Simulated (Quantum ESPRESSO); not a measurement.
**HgO in Quantum ESPRESSO: convergence with smearing width**

Input of the first run (smearing width 0.5 eV); the others differ in this setting and in those tied to it:

File pw.in:

```
&CONTROL
  calculation = 'scf'
  prefix = 'pwscf'
  outdir = './tmp'
  pseudo_dir = './pseudo'
  tprnfor = .true.
  tstress = .true.
  disk_io = 'nowf'
/
&SYSTEM
  ibrav = 0
  nat = 2
  ntyp = 2
  ecutwfc = 92
  nbnd = 20
  occupations = 'smearing'
  smearing = 'mp'
  degauss = 0.03674932
/
&ELECTRONS
  conv_thr = 4d-10
  electron_maxstep = 120
  mixing_beta = 0.5
/
ATOMIC_SPECIES
Hg   200.5920 Hg.upf
O     15.9990 O.upf
CELL_PARAMETERS angstrom
   3.2459684100    0.0000000000    0.0000000000
   0.0000000000    3.2459684100    0.0000000000
   0.0000000000    0.0000000000    3.2459684100
ATOMIC_POSITIONS crystal
Hg     0.0000000000    0.0000000000    0.0000000000
O      0.5000000000    0.5000000000    0.5000000000
K_POINTS automatic
8 8 8 0 0 0
```

Potentials or basis: PseudoDojo 0.4 SR PBEsol stringent.

Run with:

```console
$ OMP_NUM_THREADS=1 pw.x -in pw.in > pw.out
```

The cell was built by a generator and needn't be a form met in nature.

Hardware: 1 thread of Arm Neoverse V2, on a shared host.

Question: The values tried are 0.5 eV, 0.3 eV, 0.2 eV, 0.136 eV, 0.1 eV, 0.05 eV, 0.025 eV, 0.01 eV, loosest first. From which on does the energy stay within 1 meV/atom of the tightest run that finished?

Answer: From 0.2 eV on.

```
smearing width  energy less the tightest run, at zero smearing (meV/atom)  SCF cycles  CPU time (s)  peak memory (GiB)
        0.5 eV                                                       4.60          10            25                0.1
        0.3 eV                                                       1.82          10            25                0.1
        0.2 eV                                                       0.36          10            25                0.1
      0.136 eV                                                      -0.05          11            27                0.1
        0.1 eV                                                      -0.06          11            27                0.1
       0.05 eV                                                      -0.02          11            27                0.1
      0.025 eV                                                      -0.01          11            27                0.1
       0.01 eV                                                       0.00          11            27                0.1
```

Narrower smearing needs a denser k mesh, so at a fixed mesh the narrowest width isn't the most accurate. The tightest run that finished is the yardstick and may itself not be fully converged.

 The run has no spin-orbit coupling, so splittings on Hg are missing.

The version of Quantum ESPRESSO was 7.5.
